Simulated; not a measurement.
# zigzag SiC nanoribbon (N = 3, H/H2 edges): bands by functional and under strain, part 2 of 4

Wanted: the relaxed geometry and the bands of the zigzag SiC nanoribbon (N = 3, H/H2 edges).

DFT PBE, plane waves, PAW; relaxation of a wire's period (the session's first sound run).

So far. Step 2 (Relaxation of atoms and period): The cell's length comes to 3.129 Å with an absolute moment of 1.32 μB a cell.

## (3) Bands of the perfect wire

This step: DFT PBE, plane waves, PAW; channels and complex bands of a perfect wire.

At the relaxed period the Bloch states of the perfect wire are found at each energy: those that move forward count the open channels, and those that decay describe how a disturbance dies away inside the wire itself. An energy step of 0.035 eV is under the 0.039 eV that the program asks for its thermal average at 300 K.

The input, input.yaml:

```yaml
crystal:
  lattice:
    - [15.345, 0.0, 0.0]
    - [0.0, 8.76, 0.0]
    - [0.0, 0.0, 3.1293634426]
  atoms:
    - { symbol: H, position: [0.222856147, 0.5, 0.0] }
    - { symbol: Si, position: [0.319930602, 0.5, 0.0] }
    - { symbol: C, position: [0.551511247, 0.5, 0.0] }
    - { symbol: Si, position: [0.667185845, 0.5, 0.0], spin: 0.07 }
    - { symbol: C, position: [0.375602663, 0.5, 0.5] }
    - { symbol: Si, position: [0.492739605, 0.5, 0.5] }
    - { symbol: C, position: [0.734515994, 0.5, 0.5] }
    - { symbol: H, position: [0.778076586, 0.600332928, 0.5] }
    - { symbol: H, position: [0.778076586, 0.399667072, 0.5] }
magnetization:
  spin_polarized: true
kpoints:
  mp_grid: { grid: [1, 1, 26] }
  band_path: { path: ["Γ", Z], npoints: 50 }
scf:
  occupations: { method: fermi_dirac, width: 0.05 }
hamiltonian:
  xc: pbe
output:
  transmission:
    e_range: [-2, 2]
    de: 0.035
    kmesh: [1, 1]
    reduced_basis: true
    leads: [[0, 0]]
  dos: { e_range: [-5, 4] }
  write_potential: true
  write_density: true
  volumetric_format: npy
  elf: true
```

On the command line:

```
$ dft run input.yaml --threads 8 --pin off --max-ram 16384MiB --backend cpu --events-out ev --progress --plain --runs-dir out
```

Numbers of over 12 decimals in the logs are rounded to 6 here.

The log of the run:

```text
[...]
Crystal: 9 atoms, lattice volume = 420.656 Å³
Basis set: ecut = 420 eV, 8225 PW (Γ)
Bands: 23, of which v1, the nominal top of the filled ones, is band 14 counted from 1 (13 counted from 0)
Symmetry: 4 space group operations
[...]
k-points: 14 of 26
[...]
Starting moments: Σ|m| = 0.07 μB on 1 of 9 sites
[...]
SCF iter   1: F=—  HF=-2713.276551 eV  |F-HF|=—  |Δ(HF+E_count)|=         —  Δρ=3.37e-2 (↑3.36e-2 ↓3.37e-2)  dr2=2.76e1  dr2_m=2.48e-4  M=0.037 μB ∫|m|=0.043 μB  β_m=0.30  ethr=3.10e-3  ⟨swp⟩=11.4  Hψ=4843  notcnv=0  defer=6
[...]
SCF iter  15: F=—  HF=-2705.049512 eV  |F-HF|=—  |Δ(HF+E_count)|=   6.38e-3  Δρ=6.18e-4 (↑6.00e-4 ↓6.18e-4)  dr2=2.94e-2  dr2_m=4.32e-4  M=0.991 μB ∫|m|=1.275 μB  β_m=0.30  ethr=1.93e-6  ⟨swp⟩=3.3  Hψ=1278  notcnv=0  defer=89
[...]
spin-set hold released at iteration 15 (site moments' squared step at or under half its running peak, from the soft ceiling on): the magnetisation degrees of freedom join the quasi-Newton model from the next iteration; the mixer history was flushed
SCF iter  16: F=—  HF=-2705.047383 eV  |F-HF|=—  |Δ(HF+E_count)|=   2.13e-3  Δρ=4.86e-4 (↑4.29e-4 ↓4.86e-4)  dr2=1.21e-2  dr2_m=3.32e-4  M=0.991 μB ∫|m|=1.282 μB  β_m=0.61  ethr=1.93e-6  ⟨swp⟩=2.6  Hψ=1046  notcnv=0  defer=84
[...]
SCF iter  25: F=-2705.047987 eV  HF=-2705.047987 eV  |F-HF|=7.09e-11  |Δ(HF+E_count)|=  6.90e-10  Δρ=1.88e-7 (↑1.88e-7 ↓1.55e-7)  dr2=2.01e-10  dr2_m=7.50e-11  M=0.996 μB ∫|m|=1.316 μB  ethr=9.17e-12  ⟨swp⟩=3.0  Hψ=1294  notcnv=0
SCF 1 converged in 25 iterations: F = -2705.047987 eV  dr2 = 2.01e-10
[...]
transmission: 8 of 48 steps passed
transmission: 12 of 48 steps passed
[...]
transmission: 48 of 48 steps passed
WARN: The output density's exchange-correlation potential varies sharply where the density is thin. Do not read a vacuum level from v_tot or v_xc, or from such a field of the output density. On a cell that repeats whose density bears no net charge and no dipole along the vacuum's axis use v_es (v_loc + v_h of the components); under efield.dipole_correction with no amplitude use v_es + v_field, which holds any externa [...]
NSCF: frozen V_eff on 51 k-points
Second SCF, for the conductance: iteration 1, dr2 9.077e-5 eV
Second SCF, for the conductance: iteration 2, dr2 1.638e-5 eV
Second SCF, for the conductance: iteration 3, dr2 9.516e-7 eV
Second SCF, for the conductance: iteration 4, dr2 2.218e-7 eV
Second SCF, for the conductance: iteration 5, dr2 1.620e-8 eV
Second SCF, for the conductance: iteration 6, dr2 5.957e-9 eV
Second SCF, for the conductance: iteration 7, dr2 1.809e-9 eV
Second SCF, for the conductance: iteration 8, dr2 4.570e-10 eV
transmission: 8 of 48 steps passed
transmission: 12 of 48 steps passed
[...]
transmission: 48 of 48 steps passed
SCF converged after 25 iterations
Magnetization: 0.9964 μB (13.9982 up, 13.0018 down)
Absolute magnetization: 1.3164 μB (∫|ρ↑−ρ↓|, with the PAW one-centre terms)
[...]
Per-site moments (μB) at R_I (Å): [(-0.00595756, 0.614463), (0.025937, 0.614463), (-0.046352, 0.732199), (0.071196, 0.732199), (-0.044903, 0.735366), (0.039146, 0.741455), (-0.00703975, 0.455491), (0.014511, 0.455491), (0.014511, 0.455491)]
Free energy (F): -2705.047987 eV
[...]
Internal energy: -2705.044250 eV  (E = F + TS)
E sigma→0 (E₀):  -2705.046119 eV
Entropy (-TS):   -0.003738 eV (-0.415 meV/atom)
Fermi energy:    -0.427884 eV
[...]
--- Band table (eV; the first three rows and the last of 28) ---
  k-point 0 ↑: bands = [... 10 lower, -4.5860, -4.4708, -4.0998, -1.0248, 0.1123, 0.8975, 0.9547, 1.2596, ... 5 higher]
  k-point 1 ↑: bands = [... 10 lower, -4.5855, -4.4546, -4.1757, -1.0155, 0.1499, 0.8999, 0.9954, 1.3621, ... 5 higher]
  k-point 2 ↑: bands = [... 10 lower, -4.6311, -4.4061, -4.3698, -0.9884, 0.2508, 0.9048, 1.0965, 1.6314, ... 5 higher]
  k-point 13 ↓: bands = [... 10 lower, -5.7995, -3.2566, -3.1756, -0.0036, 0.6659, 0.6909, 1.7179, 1.9801, ... 5 higher]
--- Transmission ---
  basis      : 1179 plane waves across, 4 finite elements along
  points     : 1, standing for a mesh of 1 x 1
  filling    : by a second SCF (8 iterations) under fermi_dirac of width 0.025852 eV on a mesh of 1 x 1 x 47, whose Fermi level is -0.430841 eV
  energies   : 115 from -2.000000 to 1.990000 eV about the Fermi level, 0.035000 eV apart; the leads are filled to 0.000000 eV, and channels, transmission and decay are at -0.005000 eV
  crystal 0  : H3Si3C3, at the sites [0, 0], period 3.1294 Å: whole cells are its period
    offset         : up to 0.0000 Å between an atom of the period and one for which it stands
    filled         : 0.2 meV over the level at which it is neutral
    channels       : 0.000000e0 up, 0.000000e0 down
    conductance    : 3.8267e11 S/m² at 300 K; may be off by some 0.4 % by where its bands' edges are placed, 0.2 % from the distance to neutral
    slowest decay  : 0.0816 /Å at (0.0000, 0.0000)
```

It took 5.4 min on 8 threads of Intel Xeon Platinum 8488C (Sapphire Rapids), shared host; peak memory 2.6 GiB; 31 min of CPU time.

In the SCF lines HF is the Harris–Foulkes energy and dr2 the Hartree energy of the density residual, in eV; the loop may stop once dr2 is under the threshold and the program's other checks hold. Hψ counts applications of the Hamiltonian.

This step gave:

```
energy at zero smearing                                         : -2705.0461 eV
channels at the energy nearest the Fermi level, spin up         : 0
channels at the energy nearest the Fermi level, spin down       : 0
conductance of the lead as this run defines it                  : 0.006639 G₀
slowest decay in the lead at the energy nearest the Fermi level : 0.0816 Å⁻¹
band gap                                                        : 0.301 eV
```

Table of open channels of the lead by energy, zero at the Fermi level:

| energy (eV) | spin up | spin down |
| --- | --- | --- |
| -2.00 | 0 | 0 |
| -1.90 | 0 | 0 |
| -1.79 | 0 | 0 |
| -1.69 | 0 | 0 |
| -1.58 | 0 | 0 |
| -1.48 | 0 | 0 |
| -1.37 | 0 | 0 |
| -1.23 | 0 | 0 |
| -1.12 | 0 | 0 |
| -1.02 | 0 | 0 |
| -0.92 | 0 | 0 |
| -0.81 | 0 | 0 |
| -0.70 | 0 | 0 |
| -0.60 | 0 | 0 |
| -0.49 | 1 | 0 |
| -0.39 | 1 | 0 |
| -0.28 | 2 | 0 |
| -0.18 | 2 | 0 |
| -0.07 | 0 | 0 |
| -0.01 | 0 | 0 |
| 0.07 | 0 | 0 |
| 0.17 | 2 | 0 |
| 0.28 | 2 | 1 |
| 0.38 | 1 | 1 |
| 0.48 | 1 | 2 |
| 0.59 | 2 | 2 |
| 0.69 | 2 | 0 |
| 0.80 | 3 | 0 |
| 0.91 | 3 | 0 |
| 1.01 | 3 | 3 |
| 1.11 | 3 | 2 |
| 1.22 | 3 | 3 |
| 1.36 | 2 | 3 |
| 1.47 | 3 | 3 |
| 1.57 | 3 | 3 |
| 1.68 | 3 | 4 |
| 1.78 | 4 | 5 |
| 1.89 | 4 | 3 |
| 1.99 | 5 | 4 |

Spin up; the slowest values at each energy, most degenerate partners merged, listed up to 1.5 1/Å. The Im kz of the slowest decaying states by energy, zero at the Fermi level:

| energy (eV) | decay 1 (Å⁻¹) | decay 2 (Å⁻¹) | decay 3 (Å⁻¹) | decay 4 (Å⁻¹) |
| --- | --- | --- | --- | --- |
| -2.000 | 0.243 | 0.266 | 0.296 | 0.306 |
| -1.790 | 0.260 | 0.27 | 0.300 | 0.311 |
| -1.615 | 0.269 | 0.272 | 0.303 | 0.315 |
| -1.405 | 0.272 | 0.277 | 0.304 | 0.318 |
| -1.195 | 0.271 | 0.283 | 0.304 | 0.320 |
| -0.985 | 0.268 | 0.299 | 0.303 | 0.321 |
| -0.810 | 0.223 | 0.264 | 0.300 | 0.321 |
| -0.600 | 0.0399 | 0.161 | 0.258 | 0.296 |
| -0.390 | 0.0520 | 0.249 | 0.290 | 0.314 |
| -0.215 | 0.239 | 0.283 | 0.307 | 0.309 |
| -0.005 | 0.0816 | 0.221 | 0.272 | 0.300 |
| 0.205 | 0.192 | 0.257 | 0.288 | 0.399 |
| 0.415 | 0.0597 | 0.130 | 0.239 | 0.274 |
| 0.590 | 0.0527 | 0.222 | 0.259 | 0.411 |
| 0.800 | 0.200 | 0.238 | 0.378 | 0.405 |
| 1.010 | 0.174 | 0.210 | 0.350 | 0.373 |
| 1.185 | 0.142 | 0.178 | 0.326 | 0.342 |
| 1.395 | 0.131 | 0.180 | 0.293 | 0.296 |
| 1.605 | 0.0699 | 0.236 | 0.251 | 0.283 |
| 1.815 | 0.134 | 0.183 | 0.312 | 0.323 |

Spin down; the slowest values at each energy, most degenerate partners merged, listed up to 1.5 1/Å. The Im kz of the slowest decaying states by energy, zero at the Fermi level:

| energy (eV) | decay 1 (Å⁻¹) | decay 2 (Å⁻¹) | decay 3 (Å⁻¹) | decay 4 (Å⁻¹) |
| --- | --- | --- | --- | --- |
| -2.000 | 0.242 | 0.277 | 0.302 | 0.315 |
| -1.790 | 0.265 | 0.282 | 0.307 | 0.321 |
| -1.615 | 0.278 | 0.285 | 0.310 | 0.325 |
| -1.405 | 0.287 | 0.288 | 0.313 | 0.329 |
| -1.195 | 0.287 | 0.293 | 0.314 | 0.332 |
| -0.985 | 0.286 | 0.293 | 0.314 | 0.334 |
| -0.810 | 0.283 | 0.291 | 0.312 | 0.334 |
| -0.600 | 0.279 | 0.284 | 0.310 | 0.334 |
| -0.390 | 0.273 | 0.274 | 0.306 | 0.331 |
| -0.215 | 0.260 | 0.268 | 0.301 | 0.328 |
| -0.005 | 0.239 | 0.259 | 0.293 | 0.322 |
| 0.205 | 0.0983 | 0.209 | 0.248 | 0.282 |
| 0.415 | 0.0677 | 0.227 | 0.232 | 0.266 |
| 0.590 | 0.208 | 0.248 | 0.270 | 0.291 |
| 0.800 | 0.141 | 0.183 | 0.186 | 0.226 |
| 1.010 | 0.205 | 0.258 | 0.318 | 0.377 |
| 1.185 | 0.185 | 0.239 | 0.351 | 0.359 |
| 1.395 | 0.155 | 0.207 | 0.319 | 0.358 |
| 1.605 | 0.0901 | 0.157 | 0.282 | 0.317 |
| 1.815 | 0.0996 | 0.123 | 0.238 | 0.265 |

Electronic bands along the path, in eV, zero at the Fermi level:

| point | up 14 | up 15 | up 16 | up 17 | down 14 | down 15 | down 16 | down 17 |
| --- | --- | --- | --- | --- | --- | --- | --- | --- |
| Γ | -0.60 | 0.54 | 1.33 | 1.38 | 0.22 | 0.92 | 1.66 | 1.74 |
| halfway | -0.30 | 1.07 | 1.53 | 2.09 | 0.57 | 1.61 | 1.88 | 2.37 |
| Z | -0.37 | 0.29 | 0.70 | 1.94 | 0.42 | 1.09 | 1.12 | 2.15 |

Spin density in the ca plane at fractional y = 0.500, with atoms of H and Si and C within 0.2 Å of it.

Values in units of 1e-2 e/Å³, 24 rows by 16 columns, each cell a mean:
```
 0.0  0.0  0.0  0.0  0.0  0.0  0.0  0.0  0.0  0.0  0.0  0.0  0.0  0.0  0.0  0.0
 0.0  0.0  0.0  0.0  0.0  0.0  0.0  0.0  0.0  0.0  0.0  0.0  0.0  0.0  0.0  0.0
 0.0  0.0  0.0  0.0  0.0  0.0  0.0  0.0  0.0  0.0  0.0  0.0  0.0  0.0  0.0  0.0
 0.0  0.0  0.0  0.0  0.0  0.0  0.0  0.0  0.0  0.0  0.0  0.0  0.0  0.0  0.0  0.0
 0.0  0.0  0.0 -0.1 -0.1 -0.1 -0.1 -0.1 -0.1 -0.1 -0.1 -0.1 -0.1 -0.1  0.0  0.0
-0.1 -0.1 -0.2 -0.4 -0.6 -0.9 -1.1 -1.1 -0.9 -1.1 -1.1 -0.9 -0.6 -0.4 -0.2 -0.1
 0.0 -0.1 -0.3 -0.6 -1.1 -1.7 -2.4 -2.4 -2.0 -2.4 -2.4 -1.7 -1.1 -0.6 -0.3 -0.1
 0.8  0.7  0.5  0.1 -0.3 -0.6 -0.8 -0.9 -0.9 -0.9 -0.8 -0.6 -0.3  0.1  0.5  0.7
 0.4  0.4  0.3  0.1  0.0 -0.1 -0.1 -0.1 -0.1 -0.1 -0.1 -0.1  0.0  0.1  0.3  0.4
-1.4 -1.2 -0.9 -0.5 -0.3 -0.2 -0.1 -0.1 -0.1 -0.1 -0.1 -0.2 -0.3 -0.5 -0.9 -1.2
-3.8 -2.7 -1.4 -0.9 -0.5 -0.2 -0.1  0.0  0.0  0.0 -0.1 -0.2 -0.5 -0.9 -1.4 -2.7
-1.3 -1.1 -0.8 -0.5 -0.2  0.0  0.2  0.4  0.4  0.4  0.2  0.0 -0.2 -0.5 -0.8 -1.1
-0.2 -0.2 -0.2 -0.1  0.0  0.1  0.3  0.3  0.3  0.3  0.3  0.1  0.0 -0.1 -0.2 -0.2
-0.1 -0.1 -0.1 -0.1 -0.2 -0.3 -0.4 -0.5 -0.5 -0.5 -0.4 -0.3 -0.2 -0.1 -0.1 -0.1
 0.0 -0.1 -0.1 -0.3 -0.6 -1.0 -1.5 -2.3 -3.0 -2.3 -1.5 -1.0 -0.6 -0.3 -0.1 -0.1
 0.5  0.4  0.2 -0.1 -0.5 -0.8 -1.2 -1.6 -1.9 -1.6 -1.2 -0.8 -0.5 -0.1  0.2  0.4
 0.5  0.5  0.4  0.2 -0.1 -0.2 -0.3 -0.3 -0.3 -0.3 -0.3 -0.2 -0.1  0.2  0.4  0.5
-0.6 -0.5 -0.3 -0.2 -0.1 -0.1 -0.1 -0.1 -0.1 -0.1 -0.1 -0.1 -0.1 -0.2 -0.3 -0.5
-2.2 -1.6 -0.8 -0.4 -0.2 -0.1 -0.1  0.0  0.0  0.0 -0.1 -0.1 -0.2 -0.4 -0.8 -1.6
-0.4 -0.3 -0.2 -0.1 -0.1  0.0  0.0  0.0  0.0  0.0  0.0  0.0 -0.1 -0.1 -0.2 -0.3
 0.0  0.0  0.0  0.0  0.0  0.0  0.0  0.0  0.0  0.0  0.0  0.0  0.0  0.0  0.0  0.0
 0.0  0.0  0.0  0.0  0.0  0.0  0.0  0.0  0.0  0.0  0.0  0.0  0.0  0.0  0.0  0.0
 0.0  0.0  0.0  0.0  0.0  0.0  0.0  0.0  0.0  0.0  0.0  0.0  0.0  0.0  0.0  0.0
 0.0  0.0  0.0  0.0  0.0  0.0  0.0  0.0  0.0  0.0  0.0  0.0  0.0  0.0  0.0  0.0
```
Columns run along c (3.1 Å), rows up along a (15.3 Å). Atoms in or near the plane, at fractional coordinates: H at (0.00, 0.22), Si at (0.00, 0.32), C at (0.00, 0.55), Si at (0.00, 0.67), C at (0.50, 0.38), Si at (0.50, 0.49), C at (0.50, 0.73).

Valence density in the ca plane at fractional y = 0.500, with atoms of H and Si and C within 0.2 Å of it. It is the smooth field of the valence electrons, not physical close to the nuclei.

Ten even steps from '0' (0.0 e/Å³) to '9' (1.8 e/Å³), each cell a mean:
```
0000000000000000
0000000000000000
0000000000000000
0000000000000000
0000001111100000
0001235777532100
1123468999864321
0012334444433210
2211111000111112
7653210000012356
9996432111234699
6665432101234566
1111211111112111
0001124555421100
1112468999864211
1123567888765321
0112222222222211
4432100000001234
8631000000000136
1100000000000001
0000000000000000
0000000000000000
0000000000000000
0000000000000000
```
Columns run along c (3.1 Å), rows up along a (15.3 Å). Atoms in or near the plane, at fractional coordinates: H at (0.00, 0.22), Si at (0.00, 0.32), C at (0.00, 0.55), Si at (0.00, 0.67), C at (0.50, 0.38), Si at (0.50, 0.49), C at (0.50, 0.73).

ELF in the ca plane at fractional y = 0.500, with atoms of H and Si and C within 0.2 Å of it. It is the smooth field of the valence electrons, not physical close to the nuclei.

Values in units of 1e-1, 24 rows by 16 columns, each cell a mean:
```
 0.0  0.0  0.0  0.0  0.0  0.0  0.0  0.0  0.0  0.0  0.0  0.0  0.0  0.0  0.0  0.0
 0.0  0.0  0.0  0.0  0.0  0.0  0.0  0.0  0.0  0.0  0.0  0.0  0.0  0.0  0.0  0.0
 0.0  0.0  0.0  0.0  0.1  0.1  0.1  0.1  0.2  0.1  0.1  0.1  0.1  0.0  0.0  0.0
 0.0  0.0  0.1  0.3  0.5  0.8  1.0  1.2  1.2  1.2  1.0  0.8  0.5  0.3  0.1  0.0
 0.2  0.3  0.7  1.4  2.3  3.2  4.0  4.5  4.7  4.5  4.0  3.2  2.3  1.4  0.7  0.3
 1.3  1.7  3.2  4.7  5.6  5.9  5.6  4.7  4.3  4.7  5.6  5.9  5.6  4.7  3.2  1.7
 2.9  4.4  7.3  8.7  8.9  8.5  6.6  3.3  2.0  3.3  6.6  8.5  8.9  8.7  7.3  4.4
 3.1  2.8  4.5  7.0  8.4  8.7  8.3  7.6  7.1  7.6  8.3  8.7  8.4  7.0  4.5  2.8
 4.9  4.5  3.8  3.5  3.6  3.3  2.8  2.4  2.2  2.4  2.8  3.3  3.6  3.5  3.8  4.5
 8.5  8.5  8.2  7.5  6.0  4.0  2.1  1.0  0.7  1.0  2.1  4.0  6.0  7.5  8.2  8.5
 1.3  2.5  5.9  7.9  8.1  7.8  6.2  3.6  2.4  3.6  6.2  7.8  8.1  7.9  5.9  2.5
 5.8  6.8  8.2  8.9  8.8  7.9  5.2  2.7  2.4  2.7  5.2  7.9  8.8  8.9  8.2  6.8
 3.6  3.8  4.2  4.5  4.1  3.2  2.7  3.5  4.4  3.5  2.7  3.2  4.1  4.5  4.2  3.8
 0.5  0.7  1.5  3.2  5.3  7.1  8.2  8.7  8.9  8.7  8.2  7.1  5.3  3.2  1.5  0.7
 2.1  3.1  5.4  7.1  7.7  7.6  6.1  3.5  2.7  3.5  6.1  7.6  7.7  7.1  5.4  3.1
 1.9  2.7  5.8  8.3  9.0  8.9  7.9  5.7  4.5  5.7  7.9  8.9  9.0  8.3  5.8  2.7
 4.5  3.3  2.5  3.7  5.4  6.0  5.8  5.3  5.1  5.3  5.8  6.0  5.4  3.7  2.5  3.3
 9.5  9.4  8.8  7.7  5.8  3.2  1.5  0.9  0.7  0.9  1.5  3.2  5.8  7.7  8.8  9.4
10.0 10.0 10.0  9.9  9.5  7.0  2.2  0.3  0.2  0.3  2.2  7.0  9.5  9.9 10.0 10.0
10.0 10.0 10.0  9.8  9.4  6.2  1.4  0.2  0.1  0.2  1.4  6.2  9.4  9.8 10.0 10.0
 9.4  9.3  9.0  7.8  5.2  1.8  0.2  0.1  0.0  0.1  0.2  1.8  5.2  7.8  9.0  9.3
 4.4  4.0  3.1  1.8  0.6  0.2  0.0  0.0  0.0  0.0  0.0  0.2  0.6  1.8  3.1  4.0
 0.2  0.2  0.1  0.1  0.0  0.0  0.0  0.0  0.0  0.0  0.0  0.0  0.0  0.1  0.1  0.2
 0.0  0.0  0.0  0.0  0.0  0.0  0.0  0.0  0.0  0.0  0.0  0.0  0.0  0.0  0.0  0.0
```
Columns run along c (3.1 Å), rows up along a (15.3 Å). Atoms in or near the plane, at fractional coordinates: H at (0.00, 0.22), Si at (0.00, 0.32), C at (0.00, 0.55), Si at (0.00, 0.67), C at (0.50, 0.38), Si at (0.50, 0.49), C at (0.50, 0.73).

By hand: the program gives 3.8267 × 10^11 S/m² over the cell's cross-section of 134.42 Å² = 1.344 × 10^-18 m², so one cell conducts 5.144 × 10^-7 S. Divided by G0 = 2e²/h = 7.748 × 10^-5 S this is 0.00664 G0, a resistance of 1944 kΩ.

At the computed energy nearest the Fermi level there are 0 spin-up and 0 spin-down channels, and the thermal average gives 0.00664 G₀; the gap is 0.30 eV.

## (4) Levels at the same atoms, level LDA, cutoff 420 eV

This step: DFT LDA, plane waves, PAW; bands of a perfect wire at the PBE geometry.

The atoms stay at the PBE geometry and the functional changes. At fixed atoms LDA and the gradient-corrected functionals usually give like bands; this run checks that. Against the first PBE run of this kind, the mesh along the wire has 20 points against 26.

input.yaml, the sections that differ from step 3:

```yaml
kpoints:
  mp_grid: { grid: [1, 1, 20] }
  band_path: { path: ["Γ", Z], npoints: 50 }
hamiltonian:
  xc: lda
# crystal, magnetization, scf: as in step 3
# output: removed
```

The log of the run:

```text
[...]
Crystal: 9 atoms, lattice volume = 420.656 Å³
Basis set: ecut = 420 eV, 8225 PW (Γ)
Bands: 23, of which v1, the nominal top of the filled ones, is band 14 counted from 1 (13 counted from 0)
Symmetry: 4 space group operations
[...]
k-points: 11 of 20
[...]
Starting moments: Σ|m| = 0.07 μB on 1 of 9 sites
[...]
SCF iter   1: F=—  HF=-2606.702499 eV  |F-HF|=—  |Δ(HF+E_count)|=         —  Δρ=3.37e-2 (↑3.36e-2 ↓3.37e-2)  dr2=2.78e1  dr2_m=2.68e-4  M=0.032 μB ∫|m|=0.036 μB  β_m=0.30  ethr=3.10e-3  ⟨swp⟩=11.2  Hψ=3808  notcnv=0  defer=4
[...]
SCF iter  35: F=-2598.183349 eV  HF=-2598.183349 eV  |F-HF|=2.76e-10  |Δ(HF+E_count)|=  1.54e-10  Δρ=1.00e-7 (↑1.00e-7 ↓7.20e-8)  dr2=3.56e-10  dr2_m=6.03e-12  M=0.534 μB ∫|m|=0.631 μB  ethr=4.48e-12  ⟨swp⟩=1.0  Hψ=1371  notcnv=0
SCF 1 converged in 35 iterations: F = -2598.183349 eV  dr2 = 3.56e-10
[...]
at 7 of the mixer's solves, the last at iteration 22, it left a direction of its history that read negative out of its fit and stepped the other way along it
[...]
SCF converged after 35 iterations
an eigenvalue changed by more than its tolerance at an iteration that met the thresholds in force, so the SCF went on 1 time: the last check found none over its tolerance
Magnetization: 0.5341 μB (13.7670 up, 13.2330 down)
Absolute magnetization: 0.6314 μB (∫|ρ↑−ρ↓|, with the PAW one-centre terms)
[...]
Per-site moments (μB) at R_I (Å): [(-0.00199367, 0.614463), (0.017999, 0.614463), (-0.013867, 0.732199), (0.029691, 0.732199), (-0.017174, 0.735366), (0.018143, 0.741455), (-0.00163641, 0.455491), (0.00622235, 0.455491), (0.00622235, 0.455491)]
Free energy (F): -2598.183349 eV
[...]
Internal energy: -2598.154297 eV  (E = F + TS)
E sigma→0 (E₀):  -2598.168823 eV
Entropy (-TS):   -0.029052 eV (-3.228 meV/atom)
Fermi energy:    -0.635840 eV
[...]
--- Band table (eV; the first three rows and the last of 22) ---
  k-point 0 ↑: bands = [... 10 lower, -4.7652, -4.6425, -4.3173, -0.9657, 0.0980, 0.7528, 0.8617, 1.0799, ... 5 higher]
  k-point 1 ↑: bands = [... 10 lower, -4.7789, -4.6151, -4.4403, -0.9493, 0.1579, 0.7578, 0.9333, 1.2509, ... 5 higher]
  k-point 2 ↑: bands = [... 10 lower, -4.9137, -4.6924, -4.5338, -0.9023, 0.3117, 0.7663, 1.0904, 1.6795, ... 5 higher]
  k-point 10 ↓: bands = [... 10 lower, -5.9730, -3.5031, -3.4169, -0.5309, 0.0904, 0.2744, 1.3553, 1.5681, ... 5 higher]
```

The job ended after 12 s (8 threads; peak memory 1.2 GiB; 86 s of CPU time).

Numbers from this step:

- energy at zero smearing: -2598.1688 eV
- total moment: 0.5341 μB
- absolute moment: 0.6314 μB
- band gap: 0 eV

The electronic bands at the labelled points (eV, zero at the Fermi level):

| point | up 14 | up 15 | up 16 | up 17 | down 14 | down 15 | down 16 | down 17 |
| --- | --- | --- | --- | --- | --- | --- | --- | --- |
| Γ | -0.33 | 0.73 | 1.39 | 1.50 | -0.09 | 0.84 | 1.55 | 1.61 |
| halfway | -0.03 | 1.17 | 1.71 | 2.19 | 0.22 | 1.37 | 1.81 | 2.30 |
| Z | -0.23 | 0.50 | 0.78 | 1.91 | 0.10 | 0.73 | 0.91 | 1.99 |

Bands cross the Fermi level, where there was a gap of 0.301 eV under PBE at the relaxed period, with an absolute moment of 0.63 μB a cell.

[end of part 2 of 4]

[Logs are printed without paths, hosts, clocks, repeated set-up lines and the standing remarks that a program may print on its own settings, such as how far it seeks lower states.]

[Hosts, paths, dates, database ids (printed as entryN), source tags and the programs' standing remarks are cut or masked in the printed files.]
